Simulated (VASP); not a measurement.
# SiC: GW band gap, scheme by scheme

SiC, F-43m (no. 216), 2 atoms in the cell. PBE, GW; PAW potentials Si_GW, C_GW (PBE set).

| GW scheme | Iterations | Frequency points | Quasiparticle gap on the mesh (eV) | Gap of the starting point on the mesh (eV) | Quasiparticle gap at the zone centre (eV) | Starting gap at the zone centre (eV) | Correction of the gap between the band edges on the mesh (eV) |
|---|---|---|---|---|---|---|---|
| G0W0 low-scaling | 1 | 12 | 2.13 | 1.31 | 7.22 | 6.22 | 0.82 |
| G0W0 | 1 | 96 | 2.16 | 1.31 | 7.30 | 6.22 | 0.85 |
| evGW | 4 | 96 | 2.50 | 1.31 | 7.77 | 6.22 | 1.19 |
| QSGW | 5 | 96 | 2.83 | 1.31 | 8.08 | 6.22 | 1.52 |

Limits: the gaps are those between levels on the mesh, so a band edge that lies off it isn't seen.

## Input of the first row

INCAR.step1:
```
SYSTEM = SiC
ALGO = Normal ; EDIFF = 1E-8
ENCUT = 500 ; GGA = PE
ISMEAR = 0 ; KPAR = 4
LASPH = .TRUE. ; LCHARG = .FALSE.
LREAL = .FALSE. ; LWAVE = .TRUE.
NELM = 150 ; PREC = Accurate
SIGMA = 0.05
```

INCAR.step2, as INCAR.step1 but for:
```
- ALGO = Normal
- NELM = 150
+ ALGO = Exact
+ ISTART = 1
+ LOPTICS = .TRUE.
+ NBANDS = 136
+ NELM = 1
```

INCAR.step3:
```
SYSTEM = SiC
ALGO = G0W0R ; ENCUT = 500
ENCUTGW = 200 ; GGA = PE
ISMEAR = 0 ; ISTART = 1
LASPH = .TRUE. ; LCHARG = .FALSE.
LFOCKSTD = .TRUE. ; LREAL = .FALSE.
LWAVE = .FALSE. ; MAXMEM = 1800
NBANDS = 136 ; NBANDSGW = 8
NOMEGA = 12 ; PREC = Accurate
PRECFOCK = Fast ; SIGMA = 0.05
```

KPOINTS:
```
k-points
0
Gamma
  4 4 4
```

POSCAR:
```
SiC
1.0
    0.0000000000      2.1790000000      2.1790000000
    2.1790000000      0.0000000000      2.1790000000
    2.1790000000      2.1790000000      0.0000000000
Si C
1 1
Direct
    0.0000000000      0.0000000000      0.0000000000
    0.7500000000      0.7500000000      0.7500000000
```

Commands (each step's output is kept before the next begins):
```
cat potpaw_PBE.64/Si_GW/POTCAR potpaw_PBE.64/C_GW/POTCAR > POTCAR
cp INCAR.step1 INCAR
mpirun -np 4 vasp_std > vasp.out
cp INCAR.step2 INCAR
mpirun -np 4 vasp_std > vasp.out
cp INCAR.step3 INCAR
mpirun -np 4 vasp_std > vasp.out
```

Changes of the last row against the first:
```
(step 3)
- ALGO = G0W0R
- NBANDSGW = 8
- NOMEGA = 12
- MAXMEM = 1800
- LFOCKSTD = True
+ ALGO = QPGW
+ NBANDSGW = 14
+ NOMEGA = 96
+ NELMGW = 5
+ OMEGAMAX = 20
+ LOPTICS = True
+ LPEAD = True
+ KPAR = 4
```

VASP 6.6.1 took 353 s on 4 cores (Intel Xeon Platinum 8259CL @ 2.50GHz (Skylake/Cascade Lake)), a shared host.
